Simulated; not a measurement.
ZnCdS2, ordered on the zincblende lattice (R3m) with 4 atoms a cell, relaxed with r2SCAN in a PAW code. Space group R3m (No. 160), trigonal; conventional cell a = 3.967 Å, c = 19.698 Å, 22.37 Å³ an atom. Around Zn lie 4 S at 2.32–2.40 Å; around Cd lie 4 S at 2.50–2.53 Å; around S lie 3 Zn at 2.40 Å and 1 Cd at 2.53 Å; around S lie 1 Zn at 2.32 Å and 3 Cd at 2.50 Å.

The axes x, y and z are those of this cell:
```xyz
4
Lattice="1.9836 1.1452 6.5659 -1.9836 1.1452 6.5659 0.0000 -2.2904 6.5659" Properties=species:S:1:pos:R:3 pbc="T T T"
Zn    1.9836    1.1452    6.5701
Cd    0.0000    0.0000    9.8094
S     0.0000    0.0000    7.2771
S     0.0000    0.0000   17.3804
```

Unstrained: PBE gives a direct gap of 1.344 eV at Γ. The r2SCAN gap is direct at Γ: 1.825 eV. Meshes: PBE 8×8×8, r2SCAN 8×8×8. Strains are changes of length per length. After each strain the atoms were relaxed again with r2SCAN within the symmetry that the strain leaves, so tilts or polar shifts that break it weren't tested; points keep the names that they have in the unstrained zone. These are computed values for a spin-unpolarised cell that may be hypothetical; none is a measurement.

Problem. Apply uniaxial +3.59 % along z, other directions held. How far does the gap move, against the unstrained cell?

Solution. PBE: the gap goes from 1.344 to 1.153 eV (-0.191 eV); with r2SCAN the top three valence levels at Γ, grouped 2+1 from the top over 184 meV, become 2+1 over 348 meV. r2SCAN: the gap goes from 1.825 to 1.624 eV (-0.201 eV). The r2SCAN energy rises by 10.8 meV an atom.

Spin-orbit coupling is left out.

The splittings at Γ are without spin-orbit coupling, which regroups them where it is of like size or larger.

Wall time of the runs with 4 atoms in the input: PBE single point, 5.7 s on 4 threads; PBE band structure, 24 s on 2 threads; r2SCAN single point (2 runs), 13 to 46 s each on 2 to 4 threads; r2SCAN relaxation, 77 s on 2 threads; PBE relaxation, 87 s on 2 threads. They ran on Arm Neoverse N1 or Arm Neoverse V1. Each time covers all that its run computed. The hosts were shared, and the program was a development build.
